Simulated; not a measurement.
Relaxing manganese (omega (AlB2-type))

The calculation used an electronic-structure code, DFT, revPBE, plane waves (420 eV) with PAW, scalar-relativistic. (PAW data from PBE, frozen cores regenerated.)

k-point mesh 9×9×13, Fermi-Dirac smearing 0.1 eV, no spin polarisation. Cell and atoms relax.

Starting structure:

```xyz
3
Lattice="4.0493 0.0000 0.0000 -2.0247 3.5068 0.0000 0.0000 0.0000 2.4822" Properties=species:S:1:pos:R:3 pbc="T T T"
Mn    0.0000    0.0000    0.0000
Mn    0.0000    2.3379    1.2411
Mn    2.0247    1.1689    1.2411
```

Problem. What cell does the relaxation end in?

Solution. P6/mmm with a = 3.926 Å, c = 2.461 Å (c/a = 0.627); 10.95 Å³ per atom against 11.75 at the start (-6.8 %).

Problem. How much energy does the relaxation gain?

Solution. 45.8 meV per atom.

Path of the relaxation (the plane waves are chosen anew near the end, which can shift the energy a little):

```json
{"step": "0", "E − E(final) (meV/atom)": "45.78", "V (Å³/atom)": "11.750", "P (GPa)": "-15.79", "max force (eV/Å)": "0.000"}
{"step": "1", "E − E(final) (meV/atom)": "3.71", "V (Å³/atom)": "11.137", "P (GPa)": "-4.30", "max force (eV/Å)": "0.000"}
{"step": "2", "E − E(final) (meV/atom)": "-0.21", "V (Å³/atom)": "10.915", "P (GPa)": "0.88", "max force (eV/Å)": "0.000"}
{"step": "3", "E − E(final) (meV/atom)": "-0.33", "V (Å³/atom)": "10.952", "P (GPa)": "0.02", "max force (eV/Å)": "0.000"}
{"step": "4", "E − E(final) (meV/atom)": "-0.33", "V (Å³/atom)": "10.952", "P (GPa)": "0.00", "max force (eV/Å)": "0.000"}
{"step": "5", "E − E(final) (meV/atom)": "0.00", "V (Å³/atom)": "10.952", "P (GPa)": "0.02", "max force (eV/Å)": "0.000"}
```

Spin polarisation is off here; a magnetic state may lie lower.

Run time: the revPBE relaxation behind this (3 atoms in its input) took 12 s of wall time on 2 threads of Intel Xeon Platinum 8259CL (Skylake/Cascade Lake). The host was shared, so the time is rough. The program was a development build.
